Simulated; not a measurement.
**Strain and the gap of Li2S (antifluorite)**

Li2S (antifluorite), relaxed with r2SCAN. The symmetry is Fm-3m (No. 225, cubic); conventional cell a = 5.691 Å, 15.36 Å³ an atom. Around S lie 8 Li at 2.46 Å; around Li lie 4 S at 2.46 Å.

The axes x, y and z are those of this cell:
```
S Li
1.0
     0.00000    2.84529    2.84529
     2.84529    0.00000    2.84529
     2.84529    2.84529    0.00000
S Li
1 2
Direct
  0.00000 0.00000 0.00000
  0.25000 0.25000 0.25000
  0.75000 0.75000 0.75000
```

Unstrained: PBE gives an indirect gap of 3.389 eV, from Γ to X; the least direct gap is 4.286 eV at Γ. With r2SCAN the valence top lies at Γ and the conduction bottom at X, 3.874 eV higher; the smallest vertical gap, at Γ, is 4.958 eV. The HSE06 gap is indirect, 4.335 eV (Γ to X), below the direct gap of 5.342 eV at Γ. Meshes: PBE 8×8×8, r2SCAN 8×8×8, HSE06 6×6×6. Strains are changes of length per length, and xy shears are angles. After each strain the atoms were relaxed again with r2SCAN within the symmetry that the strain leaves, so tilts or polar shifts that break it weren't tested; points keep the names that they have in the unstrained zone. Calculated for a static, non-magnetic cell.

Changes of the least gap in eV (an overlap counts as a negative gap):
```json
{"strain": "xy shear, engineering strain (angle) +0.85 %", "volume change (%)": "0.0", "space group": "Immm", "PBE": "-0.015", "r2SCAN": "-0.016", "HSE06": "-0.015", "energy rise, r2SCAN (meV/atom)": "0.1"}
{"strain": "epitaxial -3.92 % in the xy plane, free normal strain +1.85 %", "volume change (%)": "-6.0", "space group": "I4/mmm", "PBE": "-0.210", "r2SCAN": "-0.212", "HSE06": "-0.211", "energy rise, r2SCAN (meV/atom)": "15.6"}
```

Xy shear, engineering strain (angle) +0.85 %. HSE06: the gap goes from 4.335 to 4.320 eV (-0.015 eV); with r2SCAN the top three valence levels at Γ, degenerate before, become 1+1+1 from the top over 31 meV. Stress change with r2SCAN, compression positive: xx 0.00, yy 0.00, zz 0.00, xy -0.31 GPa.

Epitaxial -3.92 % in the xy plane, free normal strain +1.85 %. HSE06: the gap goes from 4.335 to 4.124 eV (-0.211 eV); with r2SCAN the top three valence levels at Γ, degenerate before, become 2+1 from the top over 230 meV. Stress change with r2SCAN, compression positive: xx +4.37, yy +4.37, zz 0.00 GPa.

The meshes of the hybrids are coarse, so their gaps aren't converged to the digits shown.

The splittings at Γ are without spin-orbit coupling, which regroups them where it is of like size or larger.

Wall times with 3 atoms in the input: PBE single point (3 runs), 0.82 to 3.3 s each; r2SCAN single point (3 runs), 1.8 to 8.1 s each; HSE06 single point (3 runs), 42 s to 2.5 min each. They ran on 2 to 4 threads of Arm Neoverse V1 (where recorded). Launch command of the longest: `dft run input.yaml --threads 4 --pin off --max-ram 3686MiB --backend cpu --events-out ev --progress --plain --runs-dir out`. The times give a sense of scale, and aren't a controlled comparison. Some hosts were shared, and the program was a development build.
